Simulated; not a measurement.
HfSnO₄ on the sites of monoclinic HfO2 (relaxed group Pnc2), relaxed with r2SCAN. The symmetry is Pnc2 (No. 30, orthorhombic); conventional cell a = 5.220 Å, b = 4.858 Å, c = 5.709 Å, 12.06 Å³ an atom. Hf is surrounded by 6 O at 2.02–2.18 Å; Sn is surrounded by 6 O at 2.04–2.13 Å; O is surrounded by 2 Hf at 2.02–2.18 Å and 1 Sn at 2.04 Å; O is surrounded by 2 Sn at 2.05–2.13 Å and 1 Hf at 2.09 Å.

```cif
data_structure
_symmetry_space_group_name_H-M 'Pnc2'
_symmetry_Int_Tables_number 30
_cell_length_a 5.2197
_cell_length_b 4.8583
_cell_length_c 5.7089
_cell_angle_alpha 90.000
_cell_angle_beta 90.000
_cell_angle_gamma 90.000
_cell_volume 144.77
loop_
_atom_site_label
_atom_site_type_symbol
_atom_site_symmetry_multiplicity
_atom_site_Wyckoff_symbol
_atom_site_fract_x
_atom_site_fract_y
_atom_site_fract_z
_atom_site_occupancy
Hf1 Hf 2 a 0.00000 0.00000 0.68352 1
Sn1 Sn 2 b 0.50000 0.50000 0.82968 1
O1 O 4 c 0.17255 0.28030 0.89056 1
O2 O 4 c 0.32622 0.76757 0.60284 1
```

3 runs of a PAW code on this cell differ in the functional (and in the settings that go with it). Levels are in eV from each run's valence top; v1 is the last filled band, c1 the first empty one.

Run A, mean stress 0.0 GPa (compression positive):

| point | v2 | v1 | c1 | c2 |
| --- | --- | --- | --- | --- |
| Γ | -0.10 | 0.00 | 3.74 | 6.18 |
| X | -0.21 | -0.14 | 4.89 | 5.37 |
| S | -0.22 | -0.22 | 5.22 | 5.22 |
| Y | -0.15 | -0.15 | 5.27 | 5.27 |

Run B, mean stress +6.5 GPa (compression positive):

| point | v2 | v1 | c1 | c2 |
| --- | --- | --- | --- | --- |
| Γ | -0.11 | 0.00 | 3.10 | 5.56 |
| X | -0.23 | -0.14 | 4.28 | 4.70 |
| S | -0.22 | -0.22 | 4.57 | 4.57 |
| Y | -0.15 | -0.15 | 4.60 | 4.60 |

Run C, mean stress -0.6 GPa (compression positive):

| point | v2 | v1 | c1 | c2 |
| --- | --- | --- | --- | --- |
| Γ | -0.08 | 0.00 | 4.80 | 7.41 |
| X | -0.14 | -0.14 | 6.05 | 6.54 |
| S | -0.23 | -0.23 | 6.39 | 6.39 |
| Y | -0.14 | -0.14 | 6.42 | 6.42 |

Task: Match the runs to PBE, r2SCAN, HSE06.

Result: A is r2SCAN, B is PBE, C is HSE06. In order of the gap: PBE 3.10, r2SCAN 3.74, HSE06 4.80 eV. The stress vanishes for r2SCAN, which relaxed the cell.

No spin polarisation and no zero-point or thermal motion; the cell was built from a prototype and may be hypothetical.

Spin-orbit coupling is left out, which matters wherever the heavy atoms make up the band edges.

The stress of a hybrid is loosely converged in these runs.

The meshes of the hybrids are coarse, so their gaps aren't converged to the digits shown.

Wall times with 12 atoms in the input: r2SCAN single point, 8.4 s; PBE band structure, 13 s; r2SCAN relaxation, 40 s; HSE06 single point, 2 min; PBE relaxation, 4.7 min. They ran on one NVIDIA H100 GPU, with 2 threads of AMD EPYC 7R13 (Zen 3). Each time covers all that its run computed. The hosts were shared, so the times are rough. The program was a development build.
